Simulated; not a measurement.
Theory: DFT PBE, scalar-relativistic, plane waves, PAW. Several structures of CuNi₂O₃ were relaxed, and the powder pattern of one of them was computed from 10° to 70° in 2θ (λ = 1.5406 Å; lines under 1 % are left out).

Cu Kα1 powder pattern (kinematic, no thermal factors).
```json
{"2θ (°)": "36.57", "relative intensity": "58"}
{"2θ (°)": "37.10", "relative intensity": "55"}
{"2θ (°)": "42.26", "relative intensity": "100"}
{"2θ (°)": "43.84", "relative intensity": "45"}
{"2θ (°)": "60.58", "relative intensity": "15"}
{"2θ (°)": "62.02", "relative intensity": "14"}
{"2θ (°)": "62.52", "relative intensity": "55"}
```

Question: Which structure gives it?
A.

```
Cu Ni O
1.0
    -1.46543    1.46543    6.60357
     1.46543   -1.46543    6.60357
     1.46543    1.46543   -6.60357
Cu Ni O
1 2 3
Direct
  0.00000 0.00000 0.00000
  0.66697 0.66697 0.00000
  0.33303 0.33303 0.00000
  0.50000 0.50000 0.00000
  0.17729 0.17729 0.00000
  0.82271 0.82271 0.00000
```

B.

```
Ni Cu O
1.0
    -1.49521    2.06358    4.58192
     1.49521   -2.06358    4.58192
     1.49521    2.06358   -4.58192
Ni Cu O
2 1 3
Direct
  0.66581 0.66581 0.00000
  0.33419 0.33419 0.00000
  0.00000 0.00000 0.00000
  0.50000 0.00000 0.50000
  0.81700 0.31700 0.50000
  0.18300 0.68300 0.50000
```

C.

```
Cu Ni O
1.0
     2.95113    0.00000    0.00000
    -1.47556    2.55575    0.00000
     0.00000    0.00000    7.35878
Cu Ni O
1 2 3
Cartesian
  0.0000 0.0000 0.0000
  0.0000 1.7038 4.8941
  1.4756 0.8519 2.4647
  0.0000 0.0000 3.6794
  0.0000 1.7038 1.3855
  1.4756 0.8519 5.9733
```

D.

```
Cu Ni O
1.0
     2.81948    0.00000    0.00000
     0.00000    2.81948    0.00000
     0.00000    0.00000    7.88188
Cu Ni O
1 2 3
Direct
  0.00000 0.00000 0.00000
  0.00000 0.50000 0.64360
  0.50000 0.00000 0.35640
  0.50000 0.50000 0.00000
  0.00000 0.50000 0.37299
  0.50000 0.00000 0.62701
```

Answer: B. Its strongest line, at 2θ = 42.26°, has d = λ/(2 sin θ) = 2.137 Å and is the (1 0 3) reflection of the conventional Immm cell with a = 2.990 Å, b = 4.127 Å, c = 9.164 Å. The others have their strongest lines at 36.8° (A); 43.1° (C); 47.0° (D).

The cells needn't be stable.
